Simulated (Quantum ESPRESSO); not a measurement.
# TiAs (F-43m) in Quantum ESPRESSO: notebook, part 2 of 5

Quantum ESPRESSO 7.5. Earlier steps stand in the parts before.

### 3 Phonons, PBE+D2

Contents of pw.in:

```
&CONTROL
  calculation = 'scf'
  prefix = 'pwscf'
  outdir = './tmp'
  pseudo_dir = './pseudo'
  tprnfor = .true.
  tstress = .true.
  disk_io = 'low'
/
&SYSTEM
  ibrav = 0
  A = 4.07515537
  nat = 2
  ntyp = 2
  ecutwfc = 45
  ecutrho = 360
  nbnd = 15
  occupations = 'smearing'
  smearing = 'mv'
  degauss = 0.01469973
  vdw_corr = 'grimme-d2'
/
&ELECTRONS
  conv_thr = 4d-10
  electron_maxstep = 120
  mixing_beta = 0.5
/
ATOMIC_SPECIES
Ti    47.8670 ti_pbe_v1.4.uspp.F.UPF
As    74.9216 as_pbe_v1.uspp.F.UPF
CELL_PARAMETERS alat
   0.0000000000    0.7071067820    0.7071067820
   0.7071067820    0.0000000000    0.7071067820
   0.7071067820    0.7071067820    0.0000000000
ATOMIC_POSITIONS alat
Ti     0.0000000000    0.0000000000    0.0000000000
As     1.0606601731    1.0606601731    1.0606601731
K_POINTS automatic
8 8 8 0 0 0
```

Contents of relax.in:

```
&CONTROL
  calculation = 'vc-relax'
  prefix = 'pwscf'
  outdir = './tmp'
  pseudo_dir = './pseudo'
  tprnfor = .true.
  tstress = .true.
  disk_io = 'low'
  nstep = 40
  forc_conv_thr = 0.0001
  etot_conv_thr = 1d-06
/
&SYSTEM
  ibrav = 0
  A = 4.07515537
  nat = 2
  ntyp = 2
  ecutwfc = 45
  ecutrho = 360
  nbnd = 15
  occupations = 'smearing'
  smearing = 'mv'
  degauss = 0.01469973
  vdw_corr = 'grimme-d2'
/
&ELECTRONS
  conv_thr = 4d-10
  electron_maxstep = 120
  mixing_beta = 0.5
/
&IONS
  ion_dynamics = 'bfgs'
/
&CELL
  cell_dynamics = 'bfgs'
  press = 0
  press_conv_thr = 0.2
/
ATOMIC_SPECIES
Ti    47.8670 ti_pbe_v1.4.uspp.F.UPF
As    74.9216 as_pbe_v1.uspp.F.UPF
CELL_PARAMETERS alat
   0.0000000000    0.7071067820    0.7071067820
   0.7071067820    0.0000000000    0.7071067820
   0.7071067820    0.7071067820    0.0000000000
ATOMIC_POSITIONS alat
Ti     0.0000000000    0.0000000000    0.0000000000
As     1.0606601731    1.0606601731    1.0606601731
K_POINTS automatic
8 8 8 0 0 0
```

Contents of scf2.in:

```
&CONTROL
  calculation = 'scf'
  prefix = 'pwscf'
  outdir = './tmp'
  pseudo_dir = './pseudo'
  tprnfor = .true.
  tstress = .true.
  disk_io = 'low'
/
&SYSTEM
  ibrav = 0
  A = 4.02511453
  nat = 2
  ntyp = 2
  ecutwfc = 45
  ecutrho = 360
  nbnd = 15
  occupations = 'smearing'
  smearing = 'mv'
  degauss = 0.01469973
  vdw_corr = 'grimme-d2'
/
&ELECTRONS
  conv_thr = 1d-13
  electron_maxstep = 120
  mixing_beta = 0.5
  startingpot = 'file'
  startingwfc = 'file'
/
ATOMIC_SPECIES
Ti    47.8670 ti_pbe_v1.4.uspp.F.UPF
As    74.9216 as_pbe_v1.uspp.F.UPF
CELL_PARAMETERS alat
   0.0000000000    0.7071067817    0.7071067817
   0.7071067817    0.0000000000    0.7071067817
   0.7071067817    0.7071067817    0.0000000000
ATOMIC_POSITIONS alat
Ti     0.0000000000    0.0000000000    0.0000000000
As     1.0606601725    1.0606601725    1.0606601725
K_POINTS automatic
8 8 8 0 0 0
```

Contents of ph.in:

```
phonons of TiAs
&INPUTPH
  prefix = 'pwscf'
  outdir = './tmp'
  tr2_ph = 1d-18
  fildyn = 'dyn'
  niter_ph = 90
  alpha_mix(1) = 0.4
/
0.0000000000 0.0000000000 0.0000000000
```

Contents of dynmat.in:

```
&INPUT
  fildyn = 'dyn'
  asr = 'crystal'
  filout = 'dynmat.disp'
  fileig = 'dynmat.eig'
/
```

Potentials or basis: GBRV 1.5 PBE.

Command:

```console
OMP_NUM_THREADS=1 pw.x -in pw.in > pw.out
OMP_NUM_THREADS=1 pw.x -in relax.in > relax.out
OMP_NUM_THREADS=1 pw.x -in scf2.in > scf2.out
OMP_NUM_THREADS=1 ph.x -in ph.in > ph.out
OMP_NUM_THREADS=1 dynmat.x -in dynmat.in > dynmat.out
```

pw.out:

```text
This program is part of the open-source Quantum ESPRESSO suite
     for quantum simulation of materials; please cite
[... 9 lines left out ...]
     --------------------
     sticks:   dense  smooth     PW     G-vecs:    dense   smooth      PW
     Sum        1483     745    223                37309    13323    2229

     Using Slab Decomposition

     bravais-lattice index     =            0
     lattice parameter (alat)  =       7.7009  a.u.
     unit-cell volume          =     322.9343 (a.u.)^3
     number of atoms/cell      =            2
     number of atomic types    =            2
     number of electrons       =        17.00
     number of Kohn-Sham states=           15
     kinetic-energy cutoff     =      45.0000  Ry
     charge density cutoff     =     360.0000  Ry
     scf convergence threshold =      4.0E-10
     mixing beta               =       0.5000
     number of iterations used =            8  plain     mixing
     Exchange-correlation= SLA  PW   PBE  PBE
                           (   1   4   3   4   0   0   0)

     celldm(1)=   7.700928  celldm(2)=   0.000000  celldm(3)=   0.000000
     celldm(4)=   0.000000  celldm(5)=   0.000000  celldm(6)=   0.000000

     crystal axes: (cart. coord. in units of alat)
               a(1) = (   0.000000   0.707107   0.707107 )
               a(2) = (   0.707107   0.000000   0.707107 )
               a(3) = (   0.707107   0.707107   0.000000 )

     reciprocal axes: (cart. coord. in units 2 pi/alat)
               b(1) = ( -0.707107  0.707107  0.707107 )
               b(2) = (  0.707107 -0.707107  0.707107 )
               b(3) = (  0.707107  0.707107 -0.707107 )

     PseudoPot. # 1 for Ti read from file:
     ti_pbe_v1.4.uspp.F.UPF
     Pseudo is Ultrasoft + core correction, Zval = 12.0
     Generated by new atomic code, or converted to UPF format
     Using radial grid of  851 points,  6 beta functions with:
                l(1) =   0
                l(2) =   0
                l(3) =   1
                l(4) =   1
                l(5) =   2
                l(6) =   2
     Q(r) pseudized with  6 coefficients,  rinner =    1.000   1.000   1.000
                                                       1.000   1.000

     PseudoPot. # 2 for As read from file:
     as_pbe_v1.uspp.F.UPF
     Pseudo is Ultrasoft + core correction, Zval =  5.0
     Generated by new atomic code, or converted to UPF format
     Using radial grid of  875 points,  6 beta functions with:
                l(1) =   0
                l(2) =   0
                l(3) =   1
                l(4) =   1
                l(5) =   2
                l(6) =   2
     Q(r) pseudized with  8 coefficients,  rinner =    1.300   1.300   1.300
                                                       1.300   1.300

     atomic species   valence    mass     pseudopotential
     Ti               12.00    47.86700     Ti( 1.00)
     As                5.00    74.92160     As( 1.00)

     24 Sym. Ops. (no inversion) found

   Cartesian axes

     site n.     atom                  positions (alat units)
         1        Ti     tau(   1) = (   0.0000000   0.0000000   0.0000000  )
         2        As     tau(   2) = (   1.0606602   1.0606602   1.0606602  )

     -------------------------------------------------
     Parameters for Dispersion (Grimme-D2) Correction:
     -------------------------------------------------
       atom      VdW radius       C_6

        Ti         2.952        374.666
        As         3.326        567.896

     number of k points=    29  Marzari-Vanderbilt smearing, width (Ry)=  0.0147
                       cart. coord. in units 2pi/alat
        k(    1) = (   0.0000000   0.0000000   0.0000000), wk =   0.0039062
        k(    2) = (   0.0883883   0.0883883  -0.0883883), wk =   0.0312500
        k(    3) = (   0.1767767   0.1767767  -0.1767767), wk =   0.0312500
        k(    4) = (   0.2651650   0.2651650  -0.2651650), wk =   0.0312500
        k(    5) = (  -0.3535534  -0.3535534   0.3535534), wk =   0.0156250
        k(    6) = (   0.1767767   0.0000000   0.0000000), wk =   0.0234375
[... 21 lines left out ...]
        k(   28) = (  -0.7071068   0.1767767   0.0000000), wk =   0.0468750
        k(   29) = (  -0.7071068   0.3535534   0.0000000), wk =   0.0234375

     Dense  grid:    37309 G-vectors     FFT dimensions: (  48,  48,  48)

     Smooth grid:    13323 G-vectors     FFT dimensions: (  36,  36,  36)

     Check: negative core charge=   -0.000005

     Initial potential from superposition of free atoms

     starting charge      15.9997, renormalised to      17.0000

     negative rho (up, down):  6.908E-04 0.000E+00
     Starting wfcs are   14 randomized atomic wfcs +    1 random wfcs

     Self-consistent Calculation

     iteration #  1     ecut=    45.00 Ry     beta= 0.50
     Davidson diagonalization with overlap
     ethr =  1.00E-02,  avg # of iterations =  4.5

     negative rho (up, down):  8.717E-04 0.000E+00
[... 94 lines left out ...]
     iteration # 12     ecut=    45.00 Ry     beta= 0.50
     Davidson diagonalization with overlap
     ethr =  8.55E-12,  avg # of iterations =  1.2

     negative rho (up, down):  5.011E-04 0.000E+00

     End of self-consistent calculation

          k = 0.0000 0.0000 0.0000 (  1639 PWs)   bands (ev):

   -50.2119 -26.4644 -26.4644 -26.4644  -4.0655   4.8943   4.8943   4.8943
     7.7978   7.7978  10.2581  11.9319  11.9319  11.9319  14.7731

          k = 0.0884 0.0884-0.0884 (  1654 PWs)   bands (ev):
[... 16 lines left out ...]
   -50.2101 -26.4927 -26.4688 -26.4688  -3.1464   3.2808   5.1608   5.1608
     7.9992   7.9992   8.1141  10.1999  10.1999  12.1577  15.4597

          k = 0.1768 0.0000 0.0000 (  1647 PWs)   bands (ev):

   -50.2115 -26.4686 -26.4659 -26.4659  -3.9081   4.5370   4.9563   4.9563
     7.6188   7.8621  10.5427  11.2601  11.2601  12.0650  14.2637

          k = 0.2652 0.0884-0.0884 (  1647 PWs)   bands (ev):
[... 21 lines left out ...]
   -50.2106 -26.4825 -26.4702 -26.4671  -3.4452   3.8282   4.9434   5.1503
     7.5967   7.9332   9.0525   9.9889  11.0986  12.7925  14.6131

          k = 0.0000-0.1768 0.1768 (  1650 PWs)   bands (ev):

   -50.2112 -26.4736 -26.4676 -26.4655  -3.7664   4.2758   4.9531   5.0318
     7.6215   7.8346  10.2425  10.4572  11.6500  12.1292  14.7438

          k = 0.3536 0.0000 0.0000 (  1636 PWs)   bands (ev):

   -50.2107 -26.4787 -26.4696 -26.4696  -3.5008   3.8781   5.1446   5.1446
     7.2183   8.0225  10.0661  10.0661  10.2594  12.0915  14.1051

          k = 0.4419 0.0884-0.0884 (  1654 PWs)   bands (ev):
[... 11 lines left out ...]
   -50.2098 -26.4888 -26.4776 -26.4708  -2.9811   3.8108   4.4606   5.3466
     7.3896   7.7931   8.3328   9.1291   9.9012  13.2000  15.2679

          k = 0.0000-0.3536 0.3536 (  1634 PWs)   bands (ev):

   -50.2101 -26.4858 -26.4757 -26.4688  -3.1715   3.8215   4.6008   5.2734
     7.5923   7.8889   8.5091   9.2234  10.5702  13.5244  14.5213

          k = 0.5303 0.0000 0.0000 (  1652 PWs)   bands (ev):

   -50.2099 -26.4886 -26.4733 -26.4733  -3.0464   3.3914   5.4173   5.4173
     6.9027   8.1909   8.9543   9.0460   9.0460  12.3733  13.9676

          k =-0.0884-0.6187 0.6187 (  1648 PWs)   bands (ev):

   -50.2096 -26.4909 -26.4758 -26.4740  -2.8920   3.3774   5.2783   5.5012
     6.9060   8.1458   8.1495   8.9174   9.0508  12.7484  14.2087

          k = 0.0000-0.5303 0.5303 (  1666 PWs)   bands (ev):

   -50.2096 -26.4893 -26.4793 -26.4729  -2.8670   3.6913   4.6821   5.4658
     6.9541   7.9347   8.1794   9.0007   9.3114  13.0377  15.2785

          k =-0.7071 0.0000 0.0000 (  1660 PWs)   bands (ev):

   -50.2095 -26.4927 -26.4749 -26.4749  -2.8408   3.2266   5.5742   5.5742
     6.8361   8.2632   8.2778   8.6204   8.6204  12.5584  13.8336

          k = 0.3536 0.1768 0.0000 (  1648 PWs)   bands (ev):

   -50.2105 -26.4817 -26.4715 -26.4684  -3.4051   3.8309   4.9627   5.1856
     7.3954   8.0082   9.2180   9.6928  10.7164  13.0025  14.5175

          k =-0.2652-0.4419 0.6187 (  1636 PWs)   bands (ev):
[... 16 lines left out ...]
   -50.2096 -26.4888 -26.4785 -26.4734  -2.8881   3.7722   4.6059   5.4277
     7.0082   7.8156   8.2357   8.9109   9.5405  13.5696  15.2184

          k = 0.0000-0.3536 0.5303 (  1643 PWs)   bands (ev):

   -50.2097 -26.4877 -26.4791 -26.4721  -2.9365   3.9858   4.3148   5.3907
     7.1979   7.7351   8.3793   8.8885   9.7942  13.8756  14.8803

          k =-0.7071 0.1768 0.0000 (  1648 PWs)   bands (ev):

   -50.2095 -26.4908 -26.4768 -26.4749  -2.8402   3.4733   5.1131   5.5032
     6.8289   7.8567   8.2739   8.6880   9.2317  13.1086  14.4545

          k =-0.7071 0.3536 0.0000 (  1628 PWs)   bands (ev):

   -50.2095 -26.4882 -26.4794 -26.4749  -2.8396   4.0103   4.3781   5.4358
     6.8247   7.7169   8.2809   8.7440   9.5328  14.2442  16.4704

     the Fermi energy is     7.4041 ev

!    total energy              =    -159.60064768 Ry
     estimated scf accuracy    <          9.7E-11 Ry
     smearing contrib. (-TS)   =      -0.00045135 Ry
     internal energy E=F+TS    =    -159.60019634 Ry

     The total energy is F=E-TS. E is the sum of the following terms:
     one-electron contribution =     -67.44707955 Ry
     hartree contribution      =      37.47354809 Ry
     xc contribution           =     -49.60780276 Ry
     ewald contribution        =     -79.98287626 Ry
     Dispersion Correction     =      -0.03598585 Ry

     convergence has been achieved in  12 iterations

     negative rho (up, down):  5.011E-04 0.000E+00

     Forces acting on atoms (cartesian axes, Ry/au):

     atom    1 type  1   force =     0.00000000    0.00000000    0.00000000
     atom    2 type  2   force =     0.00000000    0.00000000    0.00000000

     Total force =     0.000000     Total SCF correction =     0.000000

     Computing stress (Cartesian axis) and pressure

     negative rho (up, down):  5.011E-04 0.000E+00
          total   stress  (Ry/bohr**3)                   (kbar)     P=      -27.05
  -0.00018387   0.00000000   0.00000000          -27.05        0.00        0.00
   0.00000000  -0.00018387  -0.00000000            0.00      -27.05       -0.00
   0.00000000  -0.00000000  -0.00018387            0.00       -0.00      -27.05

=------------------------------------------------------------------------------=
   JOB DONE.
=------------------------------------------------------------------------------=
```

Run time: 5.1 min. Hardware: 1 thread of Intel Xeon Platinum 8488C (Sapphire Rapids), shared host; peak memory 0.18 GiB.

What came out:

* Free energy: -2171.4924 eV
* Relaxed volume: 23.06 Å³/atom
* Relaxed cell: a = 4.025 Å, b = 4.025 Å, c = 4.025 Å, α = 60.00°, β = 60.00°, γ = 60.00°
* Space group after relaxing (to 0.05 Å): F-43m (No. 216)
* Pressure after relaxing: 0.0 GPa
* Band gap on the k mesh: none (metal or under the smearing width)
* Highest phonon frequency at Γ: 291 cm⁻¹

Step by step:
| step | energy change (eV) | largest force (eV/Å) | pressure (GPa) | volume (Å³) |
| --- | --- | --- | --- | --- |
| 1 | 0.0000 | 0.0000 | -2.70 | 47.85 |
| 2 | -0.0091 | 0.0000 | -1.75 | 47.20 |
| 3 | -0.0151 | 0.0000 | -0.19 | 46.22 |
| 4 | -0.0152 | 0.0000 | 0.01 | 46.11 |
| 5 | -0.0152 | 0.0000 | 0.00 | 46.11 |

Final structure:
```
Ti As
1.0
     0.00000    2.84619    2.84619
     2.84619    0.00000    2.84619
     2.84619    2.84619    0.00000
Ti As
1 1
Direct
  0.00000 0.00000 0.00000
  0.75000 0.75000 0.75000
```

Levels at points of the mesh, in eV from the Fermi level:
```tsv
k point	band 6	band 7	band 8	band 9	band 10	band 11
(0.00, 0.00, 0.00)	-2.58	-2.58	-2.58	0.42	0.42	3.03
(0.00, 0.00, -0.50)	-4.23	-2.30	-2.30	0.63	0.63	0.77
(0.00, -0.50, -0.50)	-4.30	-1.84	-1.84	-0.62	0.91	0.95
```

Phonon frequencies in cm⁻¹ (negative: imaginary):
| q point | frequencies |
| --- | --- |
| (0.000, 0.000, 0.000) | -2 -2 -2 291 291 291 |

Optical modes at Γ, degenerate ones joined:
```csv
cm⁻¹,components,symmetry,active in
291,3,T2,IR and Raman
```

Caveat: pairwise dispersion overbinds metals, which lowers pressure and volume.

(Continued in part 3 of 5.)
